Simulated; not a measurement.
Theory: DFT PBE, scalar-relativistic, plane waves, PAW. All cells share a 420 eV cutoff and Γ-centred k meshes spaced at most about 0.3 Å⁻¹ (about 0.25 or finer for metals, 2π included). No spin polarisation.

All energies are static (0 K, no zero-point motion).

Question: Which of these relaxed structures of Sn3Br is the lowest in energy?
A.

Space group P6/mmm (No. 191). a = 6.481 Å, b = 6.481 Å, c = 3.255 Å, α = 90.00°, β = 90.00°, γ = 120.00°
| atom | site | symmetry | x | y | z |
| --- | --- | --- | --- | --- | --- |
| Sn | 3f | mmm | 0.5000 | 0.0000 | 0.0000 |
| Br | 1a | 6/mmm | 0.0000 | 0.0000 | 0.0000 |

B.

Space group Pm-3m (No. 221). a = 5.734 Å, b = 5.734 Å, c = 5.734 Å, α = 90.00°, β = 90.00°, γ = 90.00°
```
atom  site  symmetry       x       y       z
  Sn    3d    4/mm.m  0.5000  0.0000  0.0000
  Br    1a      m-3m  0.0000  0.0000  0.0000
```

C.

Space group Pm-3m (No. 221). a = 4.854 Å, b = 4.854 Å, c = 4.854 Å, α = 90.00°, β = 90.00°, γ = 90.00°
```csv
atom,site,symmetry,x,y,z
Sn,3c,4/mm.m,0.0000,0.5000,0.5000
Br,1a,m-3m,0.0000,0.0000,0.0000
```

D.

Space group P6_3/mmc (No. 194). a = 6.774 Å, b = 6.774 Å, c = 5.753 Å, α = 90.00°, β = 90.00°, γ = 120.00°
| atom | site | symmetry | x | y | z |
| --- | --- | --- | --- | --- | --- |
| Sn | 6h | mm2 | 0.1606 | 0.3211 | 0.2500 |
| Br | 2d | -6m2 | 0.3333 | 0.6667 | 0.7500 |

Answer: A. The next of these, D, lies 89 meV/atom higher. Forms: A P6/mmm; D P6_3/mmc; C Pm-3m; B anti-ReO3 type, Pm-3m. Counting Sn atoms around Br (those within 1.25 times the shortest such distance or 1.15 times the sum of covalent radii; the shortest distance is added where it is long for a bond): A has Br 6 from 3.2 Å; D has Br 12 from 3.4 Å; C has Br 12 from 3.4 Å; B has Br 6. All come from invented guesses.

In P6/mmm, Pm-3m at 28.6 Å³/atom, Pm-3m at 47.1 Å³/atom an odd number of electrons in the primitive cell allows no gap without spin; a larger cell or a magnetic state could open one. Cells relaxed within their symmetry can be saddle points. Some types were kept out of the candidates beforehand, so the set may lack a known form.
